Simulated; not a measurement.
Level of theory: DFT PBE, scalar-relativistic, plane waves, PAW. All cells share a 420 eV cutoff and Γ-centred k meshes spaced about 0.3 Å⁻¹ or finer (0.25 for metals, 2π included). No spin polarisation in the final relaxations.

All energies are static (0 K, no zero-point motion). All come from trial cells, and lower structures may exist.

Question: Order these relaxed structures of Mg2Cd3S2 by energy, lowest first, with the energy over the lowest of them.
A.

```
CELL_PARAMETERS angstrom
3.64902 0.00000 0.00000
-1.82451 3.16014 0.00000
0.00000 0.00000 13.15272
ATOMIC_POSITIONS crystal
Mg 0.33333 0.66667 0.11131
Mg 0.00000 0.00000 0.34373
Cd 0.33333 0.66667 0.86318
Cd 0.33333 0.66667 0.52090
Cd 0.66667 0.33333 0.69412
S 0.66667 0.33333 0.23665
S 0.00000 0.00000 0.00411
```

B.

```
CELL_PARAMETERS angstrom
4.21276 0.00000 0.00000
-2.10638 3.64836 0.00000
0.00000 0.00000 12.43230
ATOMIC_POSITIONS crystal
Mg 0.66667 0.33333 0.40658
Mg 0.33333 0.66667 0.59342
Cd 0.66667 0.33333 0.86997
Cd 0.33333 0.66667 0.13003
Cd 0.00000 0.00000 0.00000
S 0.33333 0.66667 0.38286
S 0.66667 0.33333 0.61714
```

C.

```
CELL_PARAMETERS angstrom
-1.77543 1.77543 14.02841
1.77543 -1.77543 14.02841
1.77543 1.77543 -14.02841
ATOMIC_POSITIONS crystal
Mg 0.20898 0.20898 0.00000
Mg 0.79102 0.79102 0.00000
Cd 0.56770 0.56770 0.00000
Cd 0.43230 0.43230 0.00000
Cd 0.00000 0.00000 0.00000
S 0.69872 0.69872 0.00000
S 0.30128 0.30128 0.00000
```

Answer: C (0 meV/atom), A (16 meV/atom), B (39 meV/atom). Forms: C I4/mmm; A P3m1; B P-3m1. Counting Cd or Mg atoms around S (for each partner element, those within 1.25 times its shortest distance or 1.15 times the sum of covalent radii, where it is the nearest in units of that sum or under 1.3; a plus sign parts groups by distance over the sum of covalent radii): C has S 5; A has S 6; B has S 4+1.

With atoms moved at random, I4/mmm, P3m1 and P-3m1 came back. Some candidate types were left out of the draw beforehand, so a known form may be missing.

Time and hardware: 6 of the runs behind this (PBE cell relaxation; inputs of 7 atoms) took 18 s to 2.3 min of wall time each (median 82 s), on one thread of Intel Xeon 6975P-C (Granite Rapids). Launch command: `dft run input.yaml --threads 1 --pin off --max-ram 2560MiB --backend cpu --events-out ev --progress --plain --runs-dir out`. The hosts were shared, so the times are rough. The program was a development build.
